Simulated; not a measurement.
Sc2InSb3: which arrangement of Sc and In?

Theory: DFT PBE, scalar-relativistic, plane waves, PAW. All cells share a 420 eV cutoff and Γ-centred k meshes spaced about 0.3 Å⁻¹ or finer (0.25 for metals, 2π included). No spin polarisation.

These are static total energies at zero pressure. Each row is a relaxed arrangement of Sc and In on shared sites of the rock salt type. The column n gives the unlike atoms among the 12 nearest shared sites, averaged over those sites; energies count from the lowest row.

| row | space group | source | atoms | n (of 12) | V (Å³/atom) | gap on mesh (eV) | ΔE (meV/atom) |
| --- | --- | --- | --- | --- | --- | --- | --- |
| 1 | P-3m1 (No. 164) | invented | 6 | 4.00 | 26.93 | 0 | 26.7 |
| 2 | I4/mmm (No. 139) | invented | 6 | 5.33 | 27.16 | 0 | 0.0 |
| 3 | Immm (No. 71) | invented | 6 | 6.67 | 27.25 | 0 | ? |

The cell of row 3:

```cif
data_structure
_symmetry_space_group_name_H-M 'Immm'
_symmetry_Int_Tables_number 71
_cell_length_a 4.1884
_cell_length_b 5.9468
_cell_length_c 13.1305
_cell_angle_alpha 90.000
_cell_angle_beta 90.000
_cell_angle_gamma 90.000
_cell_volume 327.05
loop_
_atom_site_label
_atom_site_type_symbol
_atom_site_symmetry_multiplicity
_atom_site_Wyckoff_symbol
_atom_site_fract_x
_atom_site_fract_y
_atom_site_fract_z
_atom_site_occupancy
Sc1 Sc 4 i 0.00000 0.00000 0.66442 1
In1 In 2 a 0.00000 0.00000 0.00000 1
Sb1 Sb 2 d 0.00000 0.50000 0.00000 1
Sb2 Sb 4 j 0.50000 0.00000 0.82402 1
```

Task: Estimate the missing energy, and say where the row ranks.

Result: 46.0 meV/atom, above row 1, the highest. The count n alone doesn't order these rows. Row 3: Around Sc lie 6 Sb at 2.96–3.01 Å; In is surrounded by 6 Sb at 2.97–3.12 Å; around Sb on a site of symmetry mmm lie 2 In at 2.97 Å and 4 Sc at 3.01 Å; Sb on a site of symmetry mm2 is surrounded by 4 Sc at 2.96–2.98 Å and 2 In at 3.12 Å.

For metals, differences of a few meV/atom aren't resolved. These runs have no spin–orbit coupling, which can matter for Sb. Only small cells were tried; in real samples the shared sites are often disordered. Some structure types and database cells were kept out of the candidates from the start, so a known form may be missing.

Wall-clock times, where recorded: PBE cell relaxation (12 runs, 6 atoms), 23 s to 6 min each on one thread; PBE phonon run, 20 min on 3 threads. They ran on Arm Neoverse V2. Launch command of the longest: `dft run input.yaml --threads 3 --pin off --max-ram 7680MiB --backend cpu --events-out ev --progress --plain --runs-dir out`. The times give a sense of scale, and aren't a controlled comparison. The hosts were shared, so the times are rough. The program was a development build.
